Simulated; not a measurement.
# AlGaN2: gaps at several levels of theory

Aim: the band edges of AlGaN2 at several levels of theory, all at one geometry, and what each level costs.

Computed with the unnamed code (DFT PBEsol, scalar-relativistic, plane waves, PAW, unless a step's input says otherwise).

That is the level of the relaxation; later steps name their own.

2 further runs of the same task are left out: 2 set aside as unsound or not needed.

**1. The structure to begin with**

Symmetry: Cc, No. 9, monoclinic system. The conventional cell has a = 6.289 Å, b = 10.901 Å, c = 5.095 Å, α = 90.00°, β = 90.06°, γ = 90.00°. Al (site symmetry 1) is surrounded by 4 N at 1.89 to 1.90 Å. Al (site symmetry 1) is surrounded by 4 N at 1.89 to 1.91 Å. Around Ga (site symmetry 1) lie 4 N at 1.94 to 1.95 Å. Ga (site symmetry 1) has 4 N at 1.94 to 1.96 Å as nearest neighbours. N (site symmetry 1) has 2 Al at 1.89 to 1.90 Å and 2 Ga at 1.94 Å as nearest neighbours. N (site symmetry 1) is surrounded by 3 Al at 1.90 to 1.91 Å and 1 Ga at 1.96 Å. N (site symmetry 1) is surrounded by 1 Al at 1.89 Å and 3 Ga at 1.94 to 1.95 Å. N (site symmetry 1) has 2 Al at 1.89 Å and 2 Ga at 1.95 to 1.96 Å as nearest neighbours.

Coordinates:

```xyz
16
Lattice="-0.0027 0.0000 -5.0951 3.1447 5.4504 0.0017 3.1447 -5.4504 0.0017" Properties=species:S:1:pos:R:3 pbc="T T T"
Al    1.5830   -0.9107   -0.0099
Al    3.1398   -3.6271   -0.0098
Ga    3.1501    1.8113   -0.0051
Ga    4.7065   -0.9048   -0.0040
Al    3.1384   -1.8234   -2.5574
Ga    1.5604    0.9048   -2.5532
Al    4.7263    0.9107   -2.5557
Ga    3.1487    3.6391   -2.5527
N     1.6064   -0.9255   -3.2075
N     3.1116   -3.6130   -3.1972
N     3.1723    1.7970   -3.1510
N     4.6815   -0.8906   -3.1398
N     3.1130   -1.8374   -0.6497
N     1.5381    0.8906   -0.5939
N     4.7525    0.9255   -0.6583
N     3.1737    3.6535   -0.6035
```

It is the result of an earlier relaxation at this level (volume 10.92 Å³/atom; gap on the mesh: 2.94 eV).

**2. Band edges over the whole zone**

The input, input.yaml:

```yaml
crystal:
  lattice:
    - [-0.00272178, 0.0, -5.0950598127]
    - [3.144742979, 5.4504327101, 0.0016756829]
    - [3.144742979, -5.4504327101, 0.0016756829]
  atoms:
    - { symbol: Al, position: [0.0020994909, 0.1681392703, 0.3352313376] }
    - { symbol: Al, position: [0.0022562282, 0.1664762979, 0.8319380402] }
    - { symbol: Ga, position: [0.0013363267, 0.6670113819, 0.3346862667] }
    - { symbol: Ga, position: [0.0012676568, 0.6653136498, 0.8313260088] }
    - { symbol: Al, position: [0.5022562282, 0.3319380402, 0.6664762979] }
    - { symbol: Ga, position: [0.5012676568, 0.3313260088, 0.1653136498] }
    - { symbol: Al, position: [0.5020994909, 0.8352313376, 0.6681392703] }
    - { symbol: Ga, position: [0.5013363267, 0.8346862667, 0.1670113819] }
    - { symbol: "N", position: [0.6296968446, 0.1707749342, 0.3405768671] }
    - { symbol: "N", position: [0.6278361518, 0.1635634583, 0.8264455297] }
    - { symbol: "N", position: [0.6187806669, 0.6695033519, 0.3398088275] }
    - { symbol: "N", position: [0.6167266342, 0.6629028812, 0.826301897] }
    - { symbol: "N", position: [0.1278361518, 0.3264455297, 0.6635634583] }
    - { symbol: "N", position: [0.1167266342, 0.326301897, 0.1629028812] }
    - { symbol: "N", position: [0.1296968446, 0.8405768671, 0.6707749342] }
    - { symbol: "N", position: [0.1187806669, 0.8398088275, 0.1695033519] }
basis:
  ecutwfc: 420
kpoints:
  mp_grid: { grid: [6, 4, 4] }
  band_path: { path: [VBM, CBM], npoints: 2 }
hamiltonian:
  xc: pbesol
scf:
  occupations: { method: gaussian, width: 0.02 }
output:
  forces: true
  stress: true
  eigenvalues: true
```

Started as:

```console
$ dft run input.yaml --threads 4 --pin off --max-ram 10240MiB --backend cpu --events-out ev --progress --plain --runs-dir out
```

Log, shortened:

```text
Warning: RAYON_NUM_THREADS=4 ignored (pool sized by the plan → 4); use --threads N
[...]
Pseudopotentials: kind: paw
Pseudopotential: Al, paw, valence charge 3, recommended cutoff 420 eV (normal), Al.paw
Pseudopotential: Ga, paw, valence charge 13, recommended cutoff 420 eV (normal), Ga.paw
Pseudopotential: N, paw, valence charge 5, recommended cutoff 420 eV (normal), N.paw
Functional definition: PBEsol
[...]
Crystal: 16 atoms, lattice volume = 174.661 Å³
Basis set: ecut = 420 eV, 3413 PW (Γ), exchange–correlation on 72×90×90 points (8 copies of the dense FFT grid, shifted against one another)
Bands: 68, of which v1, the nominal top of the filled ones, is band 52 counted from 1 (51 counted from 0)
[...]
E sigma→0 (E₀):  -20115.152283 eV
Fermi energy:    9.795093 eV
[...]
--- Forces (eV/Å), atoms counted from 1 ---
  atom   1  Al     0.00066906     0.00152187     0.00356446
  atom   2  Al     0.00206502    -0.00070102     0.00206821
  atom   3  Ga    -0.00336499     0.00050293     0.00028888
  atom   4  Ga     0.00056987    -0.00044382    -0.00037113
  atom   5  Al     0.00206502     0.00070102     0.00206821
  atom   6  Ga     0.00056987     0.00044382    -0.00037113
  atom   7  Al     0.00066906    -0.00152187     0.00356446
  atom   8  Ga    -0.00336499    -0.00050293     0.00028888
[...]
--- Stress (GPa, compression-positive) ---
        0.000748       0.000000       0.002487
        0.000000       0.000524       0.000000
        0.002483       0.000000       0.000322
  P = ⅓ Tr σ = 0.0005 GPa (0.005 kbar)
--- Band table (eV; the first three rows and the last of 34) ---
[...]
```

Run time: 26 s. Hardware: 4 threads of Intel Xeon 6975P-C (Granite Rapids), shared host; peak memory 0.91 GiB.

**3. Levels with PBEsol**

input.yaml, as its differences from that of step 2:

```diff
@@ -26,3 +26,3 @@
   mp_grid: { grid: [6, 4, 4] }
-  band_path: { path: [VBM, CBM], npoints: 2 }
+  band_path: { path: [[0.0, 0.0, 0.0], [0.05, 0.0, 0.0]], npoints: 1 }
 hamiltonian:
@@ -31,2 +31,3 @@
   occupations: { method: gaussian, width: 0.02 }
+  n_extra_bands: 11
 output:
@@ -35 +36,5 @@
   eigenvalues: true
+  write_density: true
+  write_potential: true
+  elf: true
+  volumetric_format: npy
```

Started as:

```console
$ dft run input.yaml --threads 4 --pin off --max-ram 10240MiB --backend cpu --events-out ev --progress --plain --runs-dir out
```

Log, shortened:

```text
Warning: RAYON_NUM_THREADS=4 ignored (pool sized by the plan → 4); use --threads N
scf.n_extra_bands = 11 over 52 filled bands (N_el = 104.0): the run solves 63 bands
[...]
[... 4 set-up lines as earlier in the session ...]
[...]
  atom   5  Al     0.00206843     0.00070035     0.00206685
  atom   6  Ga     0.00056594     0.00044364    -0.00037062
  atom   7  Al     0.00067435    -0.00152632     0.00356086
  atom   8  Ga    -0.00336626    -0.00049969     0.00028843
[...]
--- Stress (GPa, compression-positive) ---
        0.000745       0.000000       0.002490
        0.000000       0.000512       0.000000
        0.002487       0.000000       0.000376
  P = ⅓ Tr σ = 0.0005 GPa (0.005 kbar)
--- Band table (eV; the first three rows and the last of 34) ---
[...]
```

Wall time 5.7 s (4 threads of Intel Xeon 6975P-C (Granite Rapids), shared host); peak memory 0.74 GiB.

Levels at named points, in eV from the top of the last band filled by count:

| point | band 50 | band 51 | band 52 | band 53 | band 54 | band 55 |
| --- | --- | --- | --- | --- | --- | --- |
| Γ | -0.07 | -0.01 | 0.00 | 2.94 | 4.99 | 4.99 |
| near G | -0.11 | -0.04 | -0.01 | 3.00 | 4.98 | 4.99 |

**4. The run at PBEsol on the hybrid's mesh**

input.yaml, as its differences from that of step 3:

```diff
@@ -25,3 +25,3 @@
 kpoints:
-  mp_grid: { grid: [6, 4, 4] }
+  mp_grid: { grid: [4, 4, 4] }
   band_path: { path: [[0.0, 0.0, 0.0], [0.05, 0.0, 0.0]], npoints: 1 }
@@ -36,5 +36 @@
   eigenvalues: true
-  write_density: true
-  write_potential: true
-  elf: true
-  volumetric_format: npy
```

Started as:

```console
$ dft run input.yaml --threads 4 --pin off --max-ram 10240MiB --backend cpu --events-out ev --progress --plain --runs-dir out
```

Log, shortened:

```text
Warning: RAYON_NUM_THREADS=4 ignored (pool sized by the plan → 4); use --threads N
scf.n_extra_bands = 11 over 52 filled bands (N_el = 104.0): the run solves 63 bands
[...]
[... 4 set-up lines as earlier in the session ...]
[...]
  atom   5  Al     0.00202242     0.00070146     0.00232997
  atom   6  Ga     0.00052460     0.00039141    -0.00055885
  atom   7  Al     0.00066281    -0.00149701     0.00401244
  atom   8  Ga    -0.00327080    -0.00048075     0.00031757
[...]
--- Stress (GPa, compression-positive) ---
        0.001545       0.000000       0.002565
        0.000000       0.001659       0.000000
        0.002561       0.000000      -0.006549
  P = ⅓ Tr σ = -0.0011 GPa (-0.011 kbar)
--- Band table (eV; the first three rows and the last of 24) ---
[...]
```

Run time: 3.8 s. Hardware: 4 threads of Intel Xeon 6975P-C (Granite Rapids), shared host; peak memory 0.72 GiB.

Levels at named points, in eV from the top of the last band filled by count:

| point | band 50 | band 51 | band 52 | band 53 | band 54 | band 55 |
| --- | --- | --- | --- | --- | --- | --- |
| Γ | -0.07 | -0.01 | 0.00 | 2.94 | 4.99 | 4.99 |
| near G | -0.11 | -0.04 | -0.01 | 3.00 | 4.98 | 4.99 |

**5. The run at HSE06**

input.yaml, as its differences from that of step 4:

```diff
@@ -28,9 +28,11 @@
 hamiltonian:
-  xc: pbesol
+  xc: hse06
 scf:
-  occupations: { method: gaussian, width: 0.02 }
+  occupations: { method: fixed }
   n_extra_bands: 11
 output:
-  forces: true
-  stress: true
   eigenvalues: true
+  write_density: true
+  write_potential: true
+  elf: true
+  volumetric_format: npy
```

Started as:

```console
$ dft run input.yaml --threads 4 --pin off --max-ram 10240MiB --backend cpu --events-out ev --progress --plain --runs-dir out
```

Log:

```text
Warning: RAYON_NUM_THREADS=4 ignored (pool sized by the plan → 4); use --threads N
scf.n_extra_bands = 11 over 52 filled bands (N_el = 104.0): the run solves 63 bands
Engine: dft, x86_64-unknown-linux-gnu
[... 4 set-up lines as earlier in the session ...]
Functional definition: HSE06
  parameter a = 0.25
  parameter omega = 0.11/bohr
  exchange = pbe_x - a*pbe_x_sr(omega) + a*exact_x_sr(omega)
  correlation = pbe_c
davidson cushion auto → on  (no smearing: the cushion is to keep the highest requested band from converging to the state above it; pin scf.eigensolver.cushion to override)
Crystal: 16 atoms, lattice volume = 174.661 Å³
Basis set: ecut = 420 eV, 3413 PW (Γ)
Bands: 63, of which v1, the nominal top of the filled ones, is band 52 counted from 1 (51 counted from 0)
Symmetry: 2 space group operations
Space group: Cc (ITA 9), of the structure as read, at distance tolerance 5.6e-5 Å
k-points: 24 of 64 (time reversal used)
Non-local potential: Al, projectors of the file, l = 0: 2, l = 1: 2, l = 2: 1
Non-local potential: Ga, projectors of the file, l = 0: 2, l = 1: 2, l = 2: 3, l = 3: 1
Non-local potential: N, projectors of the file, l = 0: 2, l = 1: 2, l = 2: 1
PAW form: soft (Blöchl's): semilocal exchange-correlation on the pseudo side does not see the compensation charge
PAW frozen core: Al, regenerated for the run's functional, and the local potential with it (the file was generated under x = pbe(κ = 0.804, μ = 0.2195149727645171), c = pbe(β = 0.06672455060314922))
PAW frozen core: Ga, regenerated for the run's functional, and the local potential with it (the file was generated under x = pbe(κ = 0.804, μ = 0.2195149727645171), c = pbe(β = 0.06672455060314922))
PAW frozen core: N, regenerated for the run's functional, and the local potential with it (the file was generated under x = pbe(κ = 0.804, μ = 0.2195149727645171), c = pbe(β = 0.06672455060314922))
PAW one-centre angular grid: Al, 110 points (default); XC on 64 Gauss nodes
PAW one-centre angular grid: Ga, 590 points (default); XC on 64 Gauss nodes
PAW one-centre angular grid: N, 110 points (default); XC on 64 Gauss nodes
Initial density: superposition of atomic densities (neutral atoms: chi_scale 0, normalization atom), corrected by the library's trained network
Initial wavefunctions: pseudopotential atomic-orbital guess
Functional: x = pbe(κ = 0.804, μ = 0.2195149727645171), c = pbe(β = 0.06672455060314922), warm-up for x = pbe(κ = 0.804, μ = 0.2195149727645171) + 0.25 (exact − pbe) at short range (hse, ω = 0.20786987370883472 Å⁻¹), c = pbe(β = 0.06672455060314922); HSE06 as pw.x's `hse` composes it (authors' and Libxc's form: `xc: wpbeh`)
SCF iter   1: F=—  HF=-20368.534426 eV  |F-HF|=—  |Δ(HF+E_count)|=         —  Δρ=1.31e-3  dr2=5.12e-3  ethr=1.77e-3  ⟨swp⟩=7.9  Hψ=7609  notcnv=0
preconditioner: auto → none  [insulator: Δε(μ)=3.005 eV  Ē_g=14.867 eV  n_scr=46 (ndim 8)  ℏωp=28.7 eV  f_vac=0.000]
SCF iter   2: F=—  HF=-20368.537133 eV  |F-HF|=—  |Δ(HF+E_count)|=   2.71e-3  Δρ=1.05e-3  dr2=1.55e-3  ethr=4.93e-6  ⟨swp⟩=6.0  Hψ=6110  notcnv=0
SCF iter   3: F=-20368.537076 eV  HF=-20368.537037 eV  |F-HF|=3.93e-5  |Δ(HF+E_count)|=   9.59e-5  Δρ=4.29e-4  dr2=2.32e-4  ethr=1.49e-6  ⟨swp⟩=4.0  Hψ=4042  notcnv=0
SCF 1 stopped early in 3 iterations: F = -20368.537076 eV  dr2 = 2.32e-4
Initial density: handed on by an earlier stage of this run
Initial wavefunctions: those handed on with the density
Functional: x = pbe(κ = 0.804, μ = 0.2195149727645171) + 0.25 (exact − pbe) at short range (hse, ω = 0.20786987370883472 Å⁻¹), c = pbe(β = 0.06672455060314922); HSE06 as pw.x's `hse` composes it (authors' and Libxc's form: `xc: wpbeh`)
Exchange kernel: α = 0.2500, screened, ω = 0.2079 Å⁻¹, Wigner–Seitz truncation, v(0) = 1046.4257 eV·Å³, q-mesh 4×4×4, nearest image of the exchange supercell L = 20.38 Å, pair-density grid 24×30×30, without the augmentation charges, whose exchange is taken in its separable form by FFT convolution over the k-point mesh (sized by the pseudopotential files, 36×40×40 at the most), smooth part of the exact exchange by density-matrix convolution
Frozen-core exchange: fock
SCF iter   1: F=—  HF=-20372.450870 eV  |F-HF|=—  |Δ(HF+E_count)|=         —  Δρ=1.33e-2  dr2=1.25e-1  ethr=2.23e-6  ⟨swp⟩=8.8  Hψ=8663  notcnv=0
preconditioner: auto → none  [insulator: Δε(μ)=4.276 eV  Ē_g=17.560 eV  n_scr=46 (ndim 8)  ℏωp=28.7 eV  f_vac=0.000]
SCF iter   2: F=—  HF=-20372.389997 eV  |F-HF|=—  |Δ(HF+E_count)|=   6.09e-2  Δρ=3.61e-3  dr2=1.59e-2  ethr=2.23e-6  ⟨swp⟩=4.5  Hψ=6368  notcnv=0
SCF iter   3: F=—  HF=-20372.431689 eV  |F-HF|=—  |Δ(HF+E_count)|=   4.17e-2  Δρ=3.32e-3  dr2=7.66e-3  ethr=2.23e-6  ⟨swp⟩=4.5  Hψ=6288  notcnv=0
SCF iter   4: F=—  HF=-20372.430041 eV  |F-HF|=—  |Δ(HF+E_count)|=   1.65e-3  Δρ=1.08e-3  dr2=1.09e-3  ethr=2.23e-6  ⟨swp⟩=3.0  Hψ=4049  notcnv=0
iter 5 solved again at ethr=6.66e-8 eV; its pass at ethr=6.88e-7 eV (dr2=6.93e-5 eV) is discarded
SCF iter   5: F=—  HF=-20372.429975 eV  |F-HF|=—  |Δ(HF+E_count)|=   6.59e-5  Δρ=2.11e-4  dr2=1.25e-4  ethr=6.66e-8  ⟨swp⟩=2.3  Hψ=6995  notcnv=0  defer=1
SCF iter   6: F=-20372.430659 eV  HF=-20372.430713 eV  |F-HF|=5.41e-5  |Δ(HF+E_count)|=   7.38e-4  Δρ=2.16e-4  dr2=3.78e-5  ethr=6.66e-8  ⟨swp⟩=5.1  Hψ=5938  notcnv=0
SCF 2 stopped early in 6 iterations: F = -20372.430659 eV  dr2 = 3.78e-5
hybrid outer 1: dexx = +4.915e-2 eV, tail = 2.70e-4 eV
Exchange kernel: α = 0.2500, screened, ω = 0.2079 Å⁻¹, Wigner–Seitz truncation, v(0) = 1046.4257 eV·Å³, q-mesh 4×4×4, nearest image of the exchange supercell L = 20.38 Å, pair-density grid 24×30×30, without the augmentation charges, whose exchange is taken in its separable form by FFT convolution over the k-point mesh (sized by the pseudopotential files, 36×40×40 at the most), smooth part of the exact exchange by density-matrix convolution
Frozen-core exchange: fock
SCF iter   1: F=—  HF=-20372.429400 eV  |F-HF|=—  |Δ(HF+E_count)|=         —  Δρ=6.01e-5  dr2=8.69e-6  ethr=1.30e-6  ⟨swp⟩=3.2  Hψ=3531  notcnv=0
preconditioner: auto → none  [insulator: Δε(μ)=4.319 eV  Ē_g=17.447 eV  n_scr=46 (ndim 8)  ℏωp=28.7 eV  f_vac=0.000]
iter 2 solved again at ethr=4.04e-10 eV; its pass at ethr=7.17e-9 eV (dr2=4.20e-7 eV) is discarded
SCF iter   2: F=—  HF=-20372.429408 eV  |F-HF|=—  |Δ(HF+E_count)|=   8.58e-6  Δρ=1.84e-5  dr2=1.40e-6  ethr=4.04e-10  ⟨swp⟩=4.0  Hψ=9917  notcnv=0  defer=71
SCF iter   3: F=—  HF=-20372.429419 eV  |F-HF|=—  |Δ(HF+E_count)|=   1.10e-5  Δρ=2.59e-5  dr2=8.34e-7  ethr=4.04e-10  ⟨swp⟩=5.8  Hψ=6128  notcnv=0  defer=2
SCF iter   4: F=-20372.429419 eV  HF=-20372.429419 eV  |F-HF|=1.73e-8  |Δ(HF+E_count)|=   2.08e-7  Δρ=7.14e-6  dr2=9.12e-8  ethr=4.04e-10  ⟨swp⟩=3.2  Hψ=4780  notcnv=0
SCF 3 converged in 4 iterations: F = -20372.429419 eV  dr2 = 9.12e-8
hybrid outer 2: dexx = +5.221e-6 eV, tail = 2.71e-7 eV, Δε = 8.47e-3 eV (about 3.25e-4 eV left of the loop's levels)
NSCF: frozen V_eff on 2 k-points
hybrid SCF converged: 2 outer / 10 inner (+3 warm-up), last move |dexx| = 5.22e-6 eV, tail = 2.71e-7 eV
Stability not checked: this state was not tested for a lower state beside it, because the functional holds exact exchange (a hybrid, or Hartree-Fock), whose exchange loop this test does not read (fock_operator; see scf.lower_state_search)
Free energy (F): -20372.429413 eV
Frozen-core exchange: fock
Harris-Foulkes:  -20372.429413 eV  (|F-HF|=1.73e-8)
Internal energy: -20372.429413 eV  (E = F + TS)
E sigma→0 (E₀):  -20372.429413 eV
Fermi energy:    7.575602 eV
--- Per-component energies (eV) ---
  E_band       = -202.175473
  E_kinetic    = 1627.144359
  E_local      = -10106.174717  (includes V_loc(G=0)·N_el)
  E_nonlocal   = 2116.451558
  E_hartree    = 4604.943551
  E_xc         = -744.793041
  E_vxc        = -776.542597  (∫ρ·V_xc dr)
  E_exx        = -319.814547  (= α·E_x^exact, valence–valence)
  E_paw        = -10730.844767  (= ΣΔE_a)
  E_vpaw       = -1633.319090  (= ΣTr[D̂ρ^β])
  E_aug_tail   = 0.000557  (compensation charges beyond the density's cutoff)
  E_ewald      = -6819.434785
  E_core_change = 0.092419  (= ΣΔE_core)
  E_smearing   = -0.000000  (= −TS)
  E_closure    = -0.000000  (closes the sum)
  Σ components = -20372.429413   (vs F -20372.429413, Δ=0.00e0)
--- Band table (eV; the first three rows and the last of 24) ---
  k-point 0: bands = ["-9.4699", "-8.8625", "-8.7385", "-8.5617", "-8.5439", "-8.4506", "-8.2190", "-8.0203", "-7.6496", "-7.6496", "-7.6285", "-7.6087", "-7.5892", "-7.5543", "-7.5431", "-7.5157", "-7.5001", "-7.4985", "-7.4508", "-7.4432", "-7.4005", "-6.6454", "-6.4166", "-6.2308", "-6.1178", "-5.6597", "-5.5601", "-5.4781", "0.5141", "1.0187", "1.2661", "1.4146", "2.2912", "2.5450", "2.8417", "3.4854", "3.5997", "3.6795", "4.9975", "5.0031", "5.0386", "5.4289", "5.4715", "5.4886", "6.4785", "6.5067", "6.6582", "6.8278", "6.8321", "7.4999", "7.5607", "7.5756", "11.8956", "14.0516", "14.0924", "14.4357", "14.5868", "14.5925", "14.8086", "14.9201", "15.6185", "16.1376", "16.7690"]
  k-point 1: bands = ["-9.3122", "-8.8637", "-8.7439", "-8.6011", "-8.5053", "-8.4562", "-8.2311", "-8.0336", "-7.6526", "-7.6419", "-7.6207", "-7.6063", "-7.5779", "-7.5595", "-7.5377", "-7.5222", "-7.5022", "-7.4961", "-7.4599", "-7.4459", "-7.4055", "-6.9306", "-6.5604", "-6.3422", "-6.0705", "-5.6757", "-5.4871", "-5.3500", "0.7810", "1.3755", "1.6490", "1.8652", "2.5163", "2.7234", "2.9274", "3.3157", "3.4902", "3.6355", "4.3908", "4.4748", "5.1924", "5.5643", "5.6223", "5.6568", "6.0695", "6.1364", "6.2117", "6.3207", "6.5776", "6.8233", "7.4225", "7.4784", "12.8143", "14.4542", "14.6706", "14.7645", "15.0472", "15.1967", "15.3571", "15.4591", "15.9746", "16.4024", "17.0516"]
  k-point 2: bands = ["-9.0495", "-8.9191", "-8.7625", "-8.6328", "-8.4891", "-8.4600", "-8.2463", "-8.0540", "-7.6468", "-7.6376", "-7.6089", "-7.5885", "-7.5651", "-7.5533", "-7.5350", "-7.5170", "-7.5048", "-7.4887", "-7.4665", "-7.4443", "-7.4108", "-7.3413", "-6.6071", "-6.4192", "-5.9320", "-5.7437", "-5.4157", "-5.3369", "1.3935", "1.6166", "2.0985", "2.3862", "2.4492", "2.6997", "3.4073", "3.4369", "3.5377", "3.6873", "3.9272", "4.1571", "4.6280", "5.0355", "5.4889", "5.5355", "5.5965", "5.7540", "5.8240", "5.8602", "6.8646", "6.9599", "7.0904", "7.3212", "14.0860", "14.2341", "14.6393", "14.6908", "15.6360", "15.9203", "16.5928", "16.6275", "16.9337", "16.9986", "17.1344"]
  k-point 23: bands = ["-8.8135", "-8.8135", "-8.5928", "-8.5928", "-8.4491", "-8.4491", "-8.1360", "-8.1360", "-7.6369", "-7.6369", "-7.6213", "-7.6213", "-7.5260", "-7.5260", "-7.5113", "-7.5113", "-7.5015", "-7.5015", "-7.4809", "-7.4809", "-7.0147", "-7.0147", "-6.8504", "-6.8504", "-6.0331", "-6.0331", "-5.9550", "-5.9550", "1.6604", "1.6604", "1.7328", "1.7328", "3.0646", "3.0646", "3.1155", "3.1155", "4.2037", "4.2037", "4.2216", "4.2216", "5.6021", "5.6021", "5.6358", "5.6358", "6.1933", "6.1933", "6.2275", "6.2275", "6.4001", "6.4001", "6.4453", "6.4453", "14.7655", "14.7655", "14.8291", "14.8291", "15.3642", "15.3642", "15.4529", "15.4529", "17.1825", "17.1825", "17.4571"]
```

Run time: 81 s. Hardware: 4 threads of Intel Xeon 6975P-C (Granite Rapids), shared host; peak memory 5.3 GiB.

Levels at named points, in eV from the top of the last band filled by count:

| point | band 50 | band 51 | band 52 | band 53 | band 54 | band 55 |
| --- | --- | --- | --- | --- | --- | --- |
| Γ | -0.08 | -0.01 | 0.00 | 4.32 | 6.48 | 6.52 |
| near G | -0.11 | -0.05 | -0.01 | 4.38 | 6.48 | 6.51 |

(Continued in part 2 of 2.)
